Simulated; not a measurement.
All numbers below come from DFT PBE, scalar-relativistic, plane waves, PAW. Settings: cutoff 420 eV, Γ-centred meshes spaced at most about 0.3 Å⁻¹, and about 0.25 Å⁻¹ or finer for metals (2π included), Gaussian smearing. No spin polarisation.

These are static total energies at zero pressure.

Two forms of NaSi2P3 were relaxed alike.

A.

```
CELL_PARAMETERS angstrom
-1.83102 1.83102 9.67118
1.83102 -1.83102 9.67118
1.83102 1.83102 -9.67118
ATOMIC_POSITIONS crystal
Na 0.00000 0.00000 0.00000
Si 0.32418 0.32418 0.00000
Si 0.67582 0.67582 0.00000
P 0.25000 0.75000 0.50000
P 0.61085 0.11085 0.50000
P 0.88915 0.38915 0.50000
```

B.

```
CELL_PARAMETERS angstrom
3.48390 0.00000 0.00000
-1.74195 3.01714 0.00000
0.00000 0.00000 9.99379
ATOMIC_POSITIONS crystal
Na 0.00000 0.00000 0.00000
Si 0.33333 0.66667 0.65925
Si 0.66667 0.33333 0.34075
P 0.33333 0.66667 0.22267
P 0.66667 0.33333 0.77733
P 0.00000 0.00000 0.50000
```

Question: Which form is favoured at zero pressure, and by what margin per atom?

Answer: A is lower, by 24 meV/atom. A has space group I-4m2 (No. 119), 21.6 Å³/atom and no gap on its mesh; B has space group P-3m1 (No. 164), 17.5 Å³/atom and no gap. Counting P atoms around Na and Si (those within 1.25 times the shortest such distance or 1.15 times the sum of covalent radii; a plus sign parts nearer from farther groups), A has Na 4, Si 4 and B has Na 6, Si 3+3. The lower one is the more open, so pressure narrows the difference. In A, Na is surrounded by 4 P at 2.82 Å; around Si lie 4 P at 2.22–2.33 Å; P on a site of symmetry -4m2 is surrounded by 4 Si at 2.33 Å; 1 more site not described. In B, Na has 6 P at 3.00 Å; Si is surrounded by 3 P at 2.33 Å and 3 P at 2.56 Å; P on a site of symmetry 3m is surrounded by 3 Si at 2.33 Å and 3 Na at 3.00 Å; 1 more site not described. Both come from invented guesses.

The k mesh leaves some 4 meV/atom of noise in the energy of each metallic cell. The zero gap of I-4m2, P-3m1 may come from the functional, which often closes small gaps. Cells relaxed within their symmetry can be saddle points.
